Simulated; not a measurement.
Zincblende LaP, relaxed with r2SCAN in a plane-wave code: space group F-43m (No. 216), cubic; conventional cell a = 6.633 Å, 36.48 Å³ an atom. La has 4 P at 2.87 Å; P has 4 La at 2.87 Å. The primitive cell holds 2 atoms in 72.95 Å³. Non-magnetic throughout. Whether this structure exists isn't addressed.

Computed values: HSE06+SOC (4×4×4) gives a least gap of 2.01 eV, direct. r2SCAN's ε∞ is 7.30. On the PBEsol cell (Ω = 70.14 Å³ for two atoms) PBEsol gives ω_TO = 239.9 cm⁻¹, Z* = ±3.225 and ε∞ = 8.580.

(1) What is the density?

(2) At what wavelength does absorption set in by HSE06+SOC, excitons left aside?

(3) What refractive index and reflectivity at normal incidence follow, below the gap and above the phonons?

(4) Work out the longitudinal frequency.

(5) What static dielectric constant follows from Lyddane-Sachs-Teller, and how strong is the polar coupling 1/ε∞ − 1/ε⁰?

Answers

(1) The cell holds 1 La, 1 P: M = 1×138.905 + 1×30.974 = 169.88 u in V = 72.95 Å³. ρ = 1.66054 × M/V = 1.66054 × 169.88/72.95 = 3.867 g/cm³, for the static r2SCAN lattice.

(2) λ = 1239.84 eV nm/E: 617 nm for the least gap. The direct edge lies in the visible range.

(3) n = √7.30 = 2.702; R = ((n − 1)/(n + 1))² = (1.702/3.702)² = 21.1 % a face.

(4) ω_LO² − ω_TO² = 4π Z*² e²/(ε∞ μ Ω), with μ = 138.91×30.97/169.88 = 25.324 u and e² = 14.400 eV Å; √(eV/(u Å²)) is 521.47 cm⁻¹. That gives 3.36e+04 cm⁻², so ω_LO = √(239.9² + 3.36e+04) = 301.9 cm⁻¹; the program prints 301.9.

(5) ε⁰ = ε∞ (ω_LO/ω_TO)² = 8.580 × (301.9/239.9)² = 13.59 (the run: 13.59). 1/ε∞ − 1/ε⁰ = 0.1166 − 0.0736 = 0.0429, the factor that enters the Fröhlich constant.

Only the levels marked +SOC include spin-orbit coupling.

The meshes of the hybrids are coarse, so their gaps aren't converged to the digits shown.

Time and hardware: 8 timed runs behind this needed 1.7 s to 2.8 min of wall time each (median 6.7 s), on 2 threads of Arm Neoverse V2. Among them: PBE band structure (2 atoms), 2 s; PBEsol relaxation (2 atoms), 3.8 s; PBE relaxation (2 atoms), 5.4 s; r2SCAN relaxation (2 atoms), 8 s; PBEsol phonon run, 21 s. Launch command: `dft run input.yaml --threads 2 --pin off --max-ram 2211MiB --backend cpu --events-out ev --progress --plain --runs-dir out`. The times give a sense of scale, and aren't a controlled comparison. The hosts were shared, and the program was a development build.
